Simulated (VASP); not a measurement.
# YSb in VASP: one cell, several levels of theory

The task here is to estimate one member of a computed series from the others.

Code: VASP 6.6.1. PAW datasets, plane waves. Spin-unpolarised throughout. Whether this structure exists isn't addressed.

## The structure to begin with

The cell comes from an earlier relaxation with r2SCAN in another program.

It is cubic, F-43m (No. 216); conventional cell a = 6.937 Å, 41.72 Å³ an atom. Around Y lie 4 Sb at 3.00 Å; around Sb lie 4 Y at 3.00 Å.

Structure file:

```cif
data_structure
_symmetry_space_group_name_H-M 'P 1'
_symmetry_Int_Tables_number 1
_cell_length_a 4.9049
_cell_length_b 4.9049
_cell_length_c 4.9049
_cell_angle_alpha 60.000
_cell_angle_beta 60.000
_cell_angle_gamma 60.000
_cell_volume 83.44
loop_
_atom_site_label
_atom_site_type_symbol
_atom_site_fract_x
_atom_site_fract_y
_atom_site_fract_z
_atom_site_occupancy
Y1 Y 0.00000 0.00000 0.00000 1
Sb1 Sb 0.25000 0.25000 0.25000 1
```

The first run:

INCAR reads:

```
ENCUT = 520.000000
SIGMA = 0.020000
EDIFF = 1.00e-07
GGA = PE
PREC = Accurate
IBRION = -1
ISIF = 2
ISMEAR = -1
NBANDS = 15
NELM = 120
NSW = 0
LASPH = .TRUE.
LCHARG = .FALSE.
LWAVE = .FALSE.
LREAL = .FALSE.
```

KPOINTS reads:

```
KPOINTS created by Atomic Simulation Environment
0
Gamma
6 6 6
0 0 0
```

KPOINTS_OPT reads:

```
special points
6
Reciprocal
0.0000000000 0.0000000000 0.0000000000 1
0.5000000000 0.0000000000 0.5000000000 1
0.5000000000 0.2500000000 0.7500000000 1
0.3750000000 0.3750000000 0.7500000000 1
0.5000000000 0.5000000000 0.5000000000 1
0.6250000000 0.2500000000 0.6250000000 1
```

POSCAR reads:

```
Y  Sb
 1.0000000000000000
     0.0000000000000000    3.4682596681847486    3.4682596681847486
     3.4682596681847486    0.0000000000000000    3.4682596681847486
     3.4682596681847486    3.4682596681847486    0.0000000000000000
 Y   Sb
   1   1
Cartesian
  0.0000000000000000  0.0000000000000000  0.0000000000000000
  1.7341298340923743  1.7341298340923743  1.7341298340923743
```

Potentials: the recommended PBE PAW datasets, 16 valence electrons in the neutral cell.

Launch:

```bash
$ mpirun -np 1 vasp_std
```

Among the steps run: PBE at this geometry; r2SCAN at this geometry; LDA at this geometry; Single point with PBEsol; PBE+SOC at this geometry.

One table of the session follows, with a row left open; its other results are not shown here.

```
  level  gap (eV)  pressure (GPa)
    PBE      1.45            0.28
 r2SCAN      1.74            0.06
    LDA      1.36           -2.28
 PBEsol      1.38           -1.19
PBE+SOC         ?               ?
```

**Question.** Estimate the row for PBE+SOC.

**Answer.** gap (eV): 1.31; pressure (GPa): 0.28. In the column «gap (eV)» it is the lowest.

The gap runs from 1.31 eV (PBE+SOC) to 1.74 eV (r2SCAN).

Timing: 5 timed runs behind this (inputs of 2 atoms) took 25 s to 2.3 min of wall time each (median 30 s), on one MPI rank of Intel Xeon Platinum 8488C. For example: PBEsol single point, 25 s; LDA single point, 27 s; PBE single point, 30 s; r2SCAN single point, 68 s. Launch command of the longest: `mpirun -np 1 vasp_ncl`. This isn't a like-for-like benchmark. The hosts were shared with other jobs, which can slow a run.
